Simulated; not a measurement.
# WSSe: the band gap up the ladder of functionals

An exercise on one series of results from a longer session: the logs are not shown, and one member is left open.

Program: an electronic-structure code. PAW datasets, plane waves. No spin polarisation. The prototype was imposed, so other structures may be more stable.

## The structure to begin with

The cell was relaxed beforehand with r2SCAN.

In-plane lattice: a = 3.247 Å, b = 3.247 Å, γ = 120.0°; thickness between the outer nuclei 3.22 Å. W has 3 S at 2.42 Å and 3 Se at 2.53 Å; S has 3 W at 2.42 Å; Se has 3 W at 2.53 Å.

Coordinates:

```xyz
3
Lattice="3.2467 0.0000 0.0000 -1.6234 2.8117 0.0000 0.0000 0.0000 31.0352" Properties=species:S:1:pos:R:3 pbc="T T F"
W     0.0000    1.8745    9.0562
S     1.6234    0.9372   10.5820
Se    1.6234    0.9372    7.3618
```
The sheet repeats along a and b alone.

Set-up of the first run:

Contents of input.yaml:

```yaml
crystal:
  lattice:
    - [3.2467161899, 0.0, 0.0]
    - [-1.623358095, 2.8117386993, 0.0]
    - [0.0, 0.0, 31.03517308]
  atoms:
    - { symbol: W, position: [0.3333333333, 0.6666666667, 0.2918038815] }
    - { symbol: S, position: [0.6666666667, 0.3333333333, 0.3409670598] }
    - { symbol: Se, position: [0.6666666667, 0.3333333333, 0.2372097072] }
  periodic: [true, true, false]
kpoints:
  mp_grid: { grid: [12, 12, 1] }
  band_path:
    path:
      - [0, 0, 0]
      - [0.5, 0, 0]
      - [0.3333333333333, 0.3333333333333, 0]
      - [0, 0, 0]
    npoints: 10
hamiltonian:
  xc: pbe
scf:
  occupations: { method: fermi_dirac, width: 0.02 }
  n_extra_bands: 4
output:
  forces: true
  stress: true
  eigenvalues: true
```

Run with:

```sh
dft run input.yaml --threads 2 --pin off --max-ram 29491MiB --backend cpu --events-out ev --progress --plain --runs-dir out
```

Among the steps run: PBE band path; r2SCAN; HSE06; PBE+SOC; Single point with PBE0; LDA; Single point with HSE06+SOC; LC-ωPBE; Hartree-Fock at the same geometry.

One table of the session follows, with a row left open; its other results are not shown here.

| level | gap (eV) |
| --- | --- |
| PBE | 1.68 |
| r2SCAN | 1.79 |
| HSE06 | 2.15 |
| PBE+SOC | 1.42 |
| PBE0 | 2.81 |
| LDA | ? |
| HSE06+SOC | 1.85 |
| LC-ωPBE | 5.95 |
| Hartree-Fock | 6.15 |

Estimate the missing values for LDA.

As computed: gap (eV): 1.67. In the column «gap (eV)» it lies between PBE+SOC (1.42) and PBE (1.68).

Meshes: PBE 12×12×1, r2SCAN 12×12×1, HSE06 6×6×1, PBE+SOC 12×12×1, PBE0 6×6×1, LDA 12×12×1, HSE06+SOC 6×6×1, LC-ωPBE 6×6×1, Hartree-Fock 6×6×1.

PBE+SOC gives the least gap, 1.42 eV, and Hartree-Fock the largest, 6.15 eV. Against HSE06, PBE is short by 0.47 eV, at 78 % of it, and r2SCAN 83 %. PBE0 lies 0.66 eV above HSE06, which differs from it by screening the long-range exchange. The levels disagree on whether the gap is direct.

Limits of these values: Warnings in the runs' records: stress scf threshold loose, stress exchange threshold loose, xc potential rough in thin density.

Time and hardware: 9 timed runs behind this (inputs of 3 atoms) took 7.8 to 37 s of wall time each (median 27 s), on 2 threads of AMD EPYC 7R13 (Zen 3), plus one NVIDIA H100 GPU for 6 of the runs. For example: LDA single point, 7.8 s on 2 threads; PBE band structure, 12 s on 2 threads; r2SCAN single point, 24 s on 2 threads; PBE0 single point, 27 s on one NVIDIA H100 GPU, with 2 threads; LC-wPBE single point, 29 s on one NVIDIA H100 GPU, with 2 threads; HSE06 single point, 37 s on one NVIDIA H100 GPU, with 2 threads. The times give a sense of scale, and aren't a controlled comparison. The hosts were shared, so the times are rough. The program was a development build.
